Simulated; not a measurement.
ZrGeSe (PbFCl-type structure)

The computed numbers are results of r²SCAN, scalar-relativistic (no spin polarisation) in a plane-wave PAW code at 500 eV, 8×8×4 k-mesh, Gaussian smearing of 0.05 eV. The datasets are the program's generated set soft_2.

```
Zr Ge Se
1.0
     3.71616    0.00000    0.00000
     0.00000    3.71616    0.00000
     0.00000    0.00000    8.38443
Zr Ge Se
2 2 2
Direct
  0.50000 0.00000 0.26065
  0.00000 0.50000 0.73935
  0.00000 0.00000 0.00000
  0.50000 0.50000 0.00000
  0.50000 0.00000 0.62304
  0.00000 0.50000 0.37696
```

The start was a prototype's sites filled with these elements; the Crystallography Open Database holds the compound in this structure.

Path: Γ–X–M–Γ–Z–R–A–Z | X–R | M–A, with Γ = (0.000, 0.000, 0.000), X = (0.000, 0.500, 0.000), M = (0.500, 0.500, 0.000), Z = (0.000, 0.000, 0.500), R = (0.000, 0.500, 0.500), A = (0.500, 0.500, 0.500) in reciprocal vectors of the calculation's cell.

Q: Is it a metal or an insulator, and if it has a gap, where are the band edges on this path?

A: A metal: bands cross the Fermi level.

Bands as a text map, energy in eV from the Fermi level (dashes), each leg drawn with the same width:
```
  5.57 |   **    * ***   ***          * *    **** **  *                   *
  5.14 |***  *      *  *  ************** *          ** ***                 
  4.71 |** * ** *  * ******  ******** *** *** ******* *  *       **********
  4.29 |    * **  *     * *       ****   **  *     **  *****  ***          
  3.86 |*******  *         ******     **  * * ****     *    ****           
  3.43 | *   ****      ***  *    *********** *    **********    *** *******
  3.00 |*****      *************           **    ******        ************
  2.57 |   ****************     ***     *****  ****** *   ***** ***********
  2.14 |  *  **** * *  ****        ********  ****   ************      *    
  1.71 | * ****  ***    *****        ** ******        ***       ***    **  
  1.29 |**** *   *        ***************      ***********               **
  0.86 | ****** *        *  *     *****     ***        ***                 
  0.43 |****** *           *******   *******          * * *********        
  0.00 |**----*-----------*--********--****------------*-*-----------------
 -0.43 |     *            *             *  *          **       ****        
 -0.86 |    *  *           *                *             *****            
 -1.29 |****  * *          *****       ****                                
 -1.71 | *****           ****   *     ** *** *       *  *       ***        
 -2.14 |*** * *****     **  **********  *** * *     ************           
 -2.57 | ***     * ******   *  ****** ***    * ***********         ********
 -3.00 |*****     *        * *************    *     *  ***                 
 -3.43 |  * ******      *****      ***  **     *** * ********              
 -3.86 |********* *****************************  ******  ******************
 -4.29 |*   **   *******    ********** *   ******  *** ***      ******     
 -4.71 | *             *  **    *    ** * *    *    ****                   
 -5.14 |*   *       *  **** ****         *      *   * * *                  
 -5.57 |**** *       *  ******        ****         * *                     
 -6.00 |   *  *       ******  ***      ********  * ** **         ******    
        Γ      X      M      Γ      Z      R      A      ZX       RM      A
```

Time and hardware: the r2SCAN single point behind this (6 atoms in its input) needed 42 s of wall time on 4 threads of Arm Neoverse V2, with a peak memory of 1.2 GiB. Command: `dft run input.yaml --threads 4 --pin off --max-ram 7168MiB --backend cpu --events-out ev --progress --plain --runs-dir out`. The host was shared, so the time is rough. The program was a development build.
